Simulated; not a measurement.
Cu Kα1 powder pattern (kinematic, no thermal factors).
2θ (°) (relative intensity): 14.64 (1), 28.49 (14), 29.52 (34), 33.10 (40), 35.51 (100), 41.49 (6), 42.23 (18), 44.93 (3), 46.83 (13), 47.51 (7), 51.73 (16), 54.51 (9), 54.68 (4), 60.69 (18), 61.26 (2), 63.21 (8), 63.36 (11), 64.87 (8), 65.28 (11), 65.42 (1), 71.28 (7), 72.85 (13), 73.23 (1), 75.17 (3), 76.71 (2), 79.12 (5), 80.50 (4), 80.87 (2), 81.01 (2), 86.48 (2), 87.98 (2), 88.35 (9)

The pattern is computed from a structure relaxed with DFT PBE, scalar-relativistic, plane waves, PAW. No spin polarisation. Its elements are Cu, Sn.

Q: Give the structure.

A: CuSn₄.
Space group I4/m (No. 87). a = 8.552 Å, b = 8.552 Å, c = 3.364 Å, α = 90.00°, β = 90.00°, γ = 90.00°
| atom | site | symmetry | x | y | z |
| --- | --- | --- | --- | --- | --- |
| Cu | 2a | 4/m.. | 0.0000 | 0.0000 | 0.0000 |
| Sn | 8h | m.. | 0.0475 | 0.2657 | 0.5000 |

A pattern alone doesn't exclude other cells with like lines; this is the one computed.

The cell was found from a structure generator's guess, not taken from experiment.

Wall time of the runs with 5 atoms in the input, where recorded: PBE single point, 2.9 min; PBE cell relaxation, 18 min. They ran on one thread of Arm Neoverse V2. The times give a sense of scale, and aren't a controlled comparison. The hosts were shared, so the times are rough. The program was a development build.
